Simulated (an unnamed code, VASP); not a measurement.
# TiAl2: VASP beside the unnamed code

```xyz
3
Lattice="3.0814 0.0000 0.0000 0.0000 3.4496 0.0000 0.0000 0.0000 5.2381" Properties=species:S:1:pos:R:3 pbc="T T T"
Ti    0.0000    1.7248    2.6191
Al    0.0000    0.0000    3.6679
Al    0.0000    0.0000    1.5702
```

Alike in both runs: task single point; functional PBE; k mesh 6 × 6 × 4; occupations gaussian, width 0.1 eV; no spin polarisation.

```csv
,VASP,unnamed code
version,VASP 6.6.1,unnamed code
potentials or method,"VASP PAW PBE potentials, release 64 (Ti_sv, Al)","scalar-relativistic, plane waves, PAW"
plane-wave cutoff (eV),520,420
valence electrons in the cell,18,18
```

|  | VASP | unnamed code | unnamed code less VASP |
| --- | --- | --- | --- |
| gap on the k mesh at the Fermi level (eV) | none | none | - |
| rms of the force components (eV/Å) | 6.206 | 6.214 | +0.0084 |

Atom by atom the forces differ by 0.008 eV/Å (rms over components). A gap of «none» marks a metal or a gap that the smearing closes.

Caveats: forces of over 1 eV/Å show positions far from the minimum, so gaps and moduli don't describe the material at rest.

Cost of the runs:

|  | VASP | unnamed code |
| --- | --- | --- |
| wall time | not given | 2.3 s |
| run on | 1 core | 1 thread |
| processor | Intel Xeon 6975P-C (Granite Rapids) | Arm Neoverse V1 |
| launch command | `mpirun -np 1 vasp_std > vasp.out` | `dft run input.yaml --threads 1 --pin off --max-ram 2560MiB --backend cpu --events-out ev --progress --plain --runs-dir out` |

Each run was timed once on a shared host, so it is rough. A run may also have computed things that aren't shown. The unnamed code was a development build.
